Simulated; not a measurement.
# Na₂Te: rattling a relaxed structure

It comes from a database structure that was distorted and then relaxed.

These are results of DFT PBE, scalar-relativistic, plane waves, PAW, not measurements. Settings: cutoff 420 eV, Γ-centred mesh 6×6×6 on the computed 3-atom cell, Gaussian smearing of 0.02 eV; no spin polarisation.

The cell below (3 atoms, space group Fm-3m (No. 225)) is relaxed within its symmetry.

```
Na Te
1.0
     0.00000    3.66421    3.66421
     3.66421    0.00000    3.66421
     3.66421    3.66421    0.00000
Na Te
2 1
Direct
  0.75000 0.75000 0.75000
  0.25000 0.25000 0.25000
  0.00000 0.00000 0.00000
```

For the test a repeat of it with 6 atoms (edges 5.18, 5.18, 8.98 Å) was strained at random (σ = 1.5 % a component), the atoms were moved at random (σ = 0.15 Å), and all was relaxed again on a coarse 4×4×4 mesh (in the run’s order of axes) with 0.10 eV smearing, with no symmetry imposed.

Spin–orbit coupling, which can matter for Te, is left out.

Q: Does it come back?

A: It returns, within 1 meV/atom of the unmoved cell on that mesh and with the same symmetry when read at 0.1 Å (C2 at 0.01 Å, so small strains and shifts remain). No instability shows in this cell; modes of other wave vectors, which need another repeat, aren't tested.

Wall time of the runs, where recorded: PBE single point (6 atoms), 4.7 s; PBE cell relaxation (2 runs, 3 to 6 atoms), 3.9 to 81 s each. They ran on one thread of Intel Xeon at 2.7 GHz. Each time covers all that its run computed. The hosts were shared, and the program was a development build.
